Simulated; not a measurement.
Two states of TiClO

```xyz
6
Lattice="3.8985 0.0292 0.0464 0.0261 3.4343 -0.0257 0.0984 -0.0611 8.4854" Properties=species:S:1:pos:R:3 pbc="T T T"
Ti    3.9210    1.6356    1.0090
Ti    2.1184    3.2776    7.4536
Cl    3.8455    0.0223    2.5618
Cl    1.7467    1.6706    6.0228
O     3.8782    3.3591    8.0529
O     1.9204    1.8754    0.4658
```

Method: r2SCAN, with U_eff = 6.05 eV on Ti d (all-electron-ortho-atomic projectors); PAW, plane waves to 500 eV, 5×5×2 (shifted by 0, 0.5, 0.5 steps) mesh, methfessel-paxton occupations (width 0.0188 eV), atoms fixed.

State A: Ti1 up, Ti2 down (collinear spin). State B: Ti1 up, Ti2 up (collinear spin).

Question: Which state is lower, and how do they differ?

Answer: They are level within 1 meV an atom.

```json
{"state": "A", "free energy (meV/atom)": "0.6", "largest moment in a small sphere (μB)": "0.72", "net moment (μB/cell)": "0.00", "gap on mesh (eV)": "4.67", "pressure (GPa)": "8.0", "largest force (eV/Å)": "4.09"}
{"state": "B", "free energy (meV/atom)": "0.0", "largest moment in a small sphere (μB)": "0.72", "net moment (μB/cell)": "2.00", "gap on mesh (eV)": "4.52", "pressure (GPa)": "8.0", "largest force (eV/Å)": "4.08"}
```

Origin: a strained cell with displaced atoms, so it need not be a known compound. Caveats: an odd or shifted mesh can miss the band edges, so this level's true gap may be smaller; atoms or cell far from equilibrium.

Of two timed runs behind this (inputs of 6 atoms), the shorter took 2.1 min of wall time and the longer 2.4 min, on one thread (processor not recorded). The program was a development build.
